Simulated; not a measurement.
**Migration: Ag started in the widest void in zincblende GaAs, 65 atoms, charge +1**

Level of theory: DFT, PBEsol, PAW, plane waves.

Command:

```sh
dft run in.yaml --threads 8 --pin off --max-ram 118750MiB --runs-dir r --events-out ev --progress --plain --backend cuda --devices 0, --max-vram 170GiB
```

The input less its lattice and atoms:

```yaml
crystal:
  symmetry: { detect: false }
kpoints:
  mp_grid: { grid: [1, 1, 1], shift: [0.25, 0.25, 0.25] }
hamiltonian:
  xc: pbesol
total_charge: 1
scf:
  occupations: { method: fermi_dirac, width: 0.01 }
neb:
  images: 5
  f_tol: 0.06
  max_iterations: 90
  relax_end_points: true
```

First end, relaxed:

```xyz
65
Lattice="11.3200 0.0000 0.0000 0.0000 11.3200 0.0000 0.0000 0.0000 11.3200" Properties=species:S:1:pos:R:3 pbc="T T T"
Ga    0.0031   11.3199    0.0054
Ga   11.3173   11.3147    5.6573
Ga    0.0061    5.6632   11.3177
Ga    0.0019    5.6600    5.6712
Ga    5.6659    0.0044   11.3182
Ga    5.6623   11.3193    5.6712
Ga    5.6661    5.6634    0.0559
Ga    5.6573    5.6555    5.6176
Ga    2.8266    2.8244    0.0111
Ga    2.7289    2.7265    5.5602
Ga    2.7580    8.5726    0.0867
Ga    2.8269    8.4971    5.6583
Ga    8.5759    2.7539    0.0872
Ga    8.4990    2.8247    5.6588
Ga    8.5031    8.5005    0.0146
Ga    8.5759    8.5731    5.5883
Ga    2.8255   11.3147    2.8288
Ga    2.8392   11.3193    8.4940
Ga    2.8391    5.6602    2.8332
Ga    2.7858    5.6549    8.4891
Ga    8.4942    0.0006    2.8345
Ga    8.4860    0.0042    8.4975
Ga    8.4859    5.6639    2.8384
Ga    8.5444    5.6638    8.4980
Ga   11.3169    2.8233    2.8290
Ga    0.0019    2.8369    8.4943
Ga    0.0030    8.4912    2.8339
Ga    0.0070    8.4839    8.4976
Ga    5.6622    2.8370    2.8337
Ga    5.6570    2.7831    8.4894
Ga    5.6664    8.4837    2.8385
Ga    5.6670    8.5420    8.4977
As    1.4139    1.4117    1.4194
As    1.3959    1.3935    7.0893
As    1.4052    7.0649    1.4324
As    1.4129    7.0844    7.0686
As    7.0673    1.4026    1.4331
As    7.0865    1.4107    7.0688
As    7.0911    7.0889    1.4274
As    7.1550    7.1527    7.0133
As    4.2377    4.2351    1.4228
As    4.1458    4.1438    6.9783
As    4.2661    9.9188    1.4333
As    4.2377    9.9086    7.0694
As    9.9212    4.2637    1.4333
As    9.9110    4.2353    7.0695
As    9.9129    9.9104    1.4245
As    9.9216    9.9191    7.0980
As    4.2579    1.3933    4.2276
As    4.2367    1.4104    9.9188
As    4.2368    7.0844    4.2443
As    4.1827    7.1517    9.9859
As    9.9075    1.4119    4.2460
As    9.9216    1.4023    9.8990
As    9.9217    7.0649    4.2366
As    9.9158    7.0888    9.9229
As    1.3959    4.2555    4.2275
As    1.4128    4.2346    9.9185
As    1.4140    9.9052    4.2458
As    1.4056    9.9188    9.8992
As    7.0865    4.2347    4.2447
As    7.1552    4.1795    9.9870
As    7.0675    9.9191    4.2367
As    7.0912    9.9133    9.9229
Ag    5.6332    5.6280    8.4624
```

The last end differs by the jump below and was relaxed too.

Atom 65 (Ag) jumps. The converged band:

| image | path length (Å) | energy (eV) | x of the mover (Å) | y (Å) | z (Å) |
| --- | --- | --- | --- | --- | --- |
| 0 | 0.00 | 0.000 | 5.633 | 5.628 | 8.462 |
| 1 | 0.45 | 0.079 | 5.820 | 5.817 | 8.651 |
| 2 | 0.91 | 0.251 | 6.063 | 6.059 | 8.893 |
| 3 | 1.37 | 0.324 | 6.315 | 6.312 | 9.146 |
| 4 | 1.88 | 0.242 | 6.595 | 6.592 | 9.426 |
| 5 | 2.38 | 0.050 | 6.868 | 6.865 | 9.700 |
| 6 | 2.88 | -0.055 | 7.090 | 7.088 | 9.922 |

Highest image (3):

```
Ga As Ag
1.0
    11.32000    0.00000    0.00000
     0.00000   11.32000    0.00000
     0.00000    0.00000   11.32000
Ga As Ag
32 32 1
Direct
  0.99875 0.99852 0.00057
  0.00224 0.00202 0.49991
  0.00178 0.50098 0.99989
  0.00066 0.49992 0.49858
  0.50120 0.00156 0.99989
  0.50014 0.00044 0.49858
  0.49352 0.49330 0.01417
  0.50089 0.50068 0.49770
  0.24648 0.24625 0.99746
  0.25319 0.25297 0.50333
  0.24636 0.76051 0.01087
  0.24648 0.74709 0.49662
  0.76074 0.24612 0.01088
  0.74731 0.24625 0.49662
  0.74751 0.74729 0.99765
  0.76074 0.76051 0.49648
  0.24977 0.00202 0.25239
  0.24843 0.00045 0.75028
  0.24843 0.49992 0.25081
  0.24756 0.50068 0.75104
  0.75042 0.99853 0.24890
  0.74974 0.00156 0.75134
  0.74974 0.50098 0.25193
  0.76404 0.49330 0.74367
  0.00224 0.24955 0.25239
  0.00067 0.24821 0.75028
  0.99875 0.75020 0.24890
  0.00179 0.74952 0.75134
  0.50014 0.24821 0.25080
  0.50089 0.24734 0.75104
  0.50120 0.74952 0.25193
  0.49352 0.76381 0.74366
  0.12358 0.12336 0.12541
  0.12680 0.12659 0.62494
  0.12481 0.62564 0.12630
  0.12355 0.62409 0.62458
  0.62587 0.12458 0.12630
  0.62430 0.12332 0.62458
  0.62406 0.62384 0.12617
  0.63115 0.63095 0.61100
  0.36787 0.36766 0.12833
  0.37885 0.37863 0.62899
  0.37875 0.87941 0.12977
  0.36787 0.87797 0.61802
  0.87963 0.37852 0.12978
  0.87818 0.36765 0.61802
  0.87268 0.87246 0.12282
  0.87963 0.87941 0.62890
  0.37480 0.12658 0.37694
  0.37443 0.12332 0.87445
  0.37443 0.62409 0.37368
  0.36087 0.63093 0.88129
  0.87527 0.12336 0.37372
  0.87616 0.12458 0.87601
  0.87616 0.62564 0.37495
  0.87604 0.62384 0.87420
  0.12680 0.37458 0.37695
  0.12355 0.37421 0.87445
  0.12358 0.87504 0.37372
  0.12481 0.87594 0.87602
  0.62430 0.37421 0.37369
  0.63115 0.36063 0.88132
  0.62587 0.87594 0.37495
  0.62406 0.87581 0.87420
  0.55787 0.55761 0.80798
```

Task: What are the barriers forward and back?

Result: 0.324 eV forward and 0.379 eV back, at the single k point (¼, ¼, ¼) without its symmetry partners and without charge corrections. The two differ because the ends are different sites or relaxed into different distortions; from the lower end the barrier is the larger one. The one k point singles out an axis, so the ends can be distorted along it and jumps that symmetry makes equal can differ. The highest image climbed; that it is a first-order saddle isn't proved.

Time: 28 s of wall time on one NVIDIA GB200 with 8 processor threads, on a host shared with other runs; peak host memory 3.3 GiB.
